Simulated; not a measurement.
## A series in temperature on LiBH₄

All results are calculated. Harmonic vibrational free energy, entropy and heat capacity at constant volume, per atom, from the force constants of a q mesh, imaginary modes left out; plane waves with PAW datasets, Gamma-centred k mesh.

The cell holds 24 atoms and has a = 7.499 Å, b = 4.390 Å, c = 6.501 Å, α = 90.00°, β = 90.00°, γ = 90.00°; their positions aren't printed.

Settings of every row: functional PBE; dispersion none; spin none; wave cutoff 420 eV; k mesh 4x6x4; occupations fixed; smearing width 0 eV; pressure 0 GPa; phonon method linear response; q mesh 1x2x1.

Limits: coarse q mesh; image ties in doubt; phonon interpolation lacks quadrupole term; the cell comes from a prototype or a list of computed structures and needn't be the stable phase.

| row | temperature (K) | phonon entropy (kB/atom) | phonon free energy (meV/atom) | phonon heat capacity (kB/atom) |
| --- | --- | --- | --- | --- |
| 1 | 200 | 0.916 | 177 | 1.126 |
| 2 | 300 | 1.428 | 166.8 | 1.401 |
| 3 | 400 | 1.862 | 152.6 | 1.618 |
| 4 | 500 | 2.244 | 134.8 | 1.805 |
| 5 | 600 | ? | ? | ? |
| 6 | 700 | 2.901 | 90.3 | 2.105 |
| 7 | 800 | 3.19 | 64.1 | 2.225 |
| 8 | 900 | 3.459 | 35.4 | 2.326 |
| 9 | 1000 | 3.708 | 4.5 | 2.413 |

Question: what phonon entropy should row 5 give?

Worked fit of phonon entropy. Entropy rises as the heat capacity times the change of ln T, so take t = ln(T / 300 K). The shown rows have t = -0.4055, 0, 0.2877, 0.5108, 0.8473, 0.9808, 1.0986, 1.204. Least squares give phonon entropy = 1.4222 + 1.40555 × t + 0.40716 × t² kB/atom; a straight line predicts inner rows, each left out in turn, worse (root mean square 0.093 against 0.0046 kB/atom). The rows lie off it by -0.003, 0.006, 0.002, -0.002, -0.004, -0.002, 0.001, 0.003 (root mean square 0.0032 kB/atom), a smooth pattern that one more power would take up: the form is only approximate. The slope at t = 0, 1.41 kB/atom, estimates the heat capacity at 300 K. The withheld row has t = 0.6931, so the fit gives 1.4222 + 1.40555 × (0.6931) + 0.40716 × (0.6931)² = 2.592 kB/atom.

The calculation gave 2.587 kB/atom. The fit lies 0.005 kB/atom (0.18 % of the column's range) above it; its largest miss of a shown row is 0.006 kB/atom.

The other values of row 5: phonon free energy 114 meV/atom; phonon heat capacity 1.966 kB/atom.

Time and hardware: the PBE phonon run behind this took 18 min (wall time) on one thread of Intel Xeon Platinum 8175M (Skylake/Cascade Lake), with a peak memory of 1.8 GiB. Command: `dft run input.yaml --threads 1 --pin off --max-ram 2560MiB --backend cpu --events-out ev --progress --plain --runs-dir out`. The host was shared, and the program was a development build.
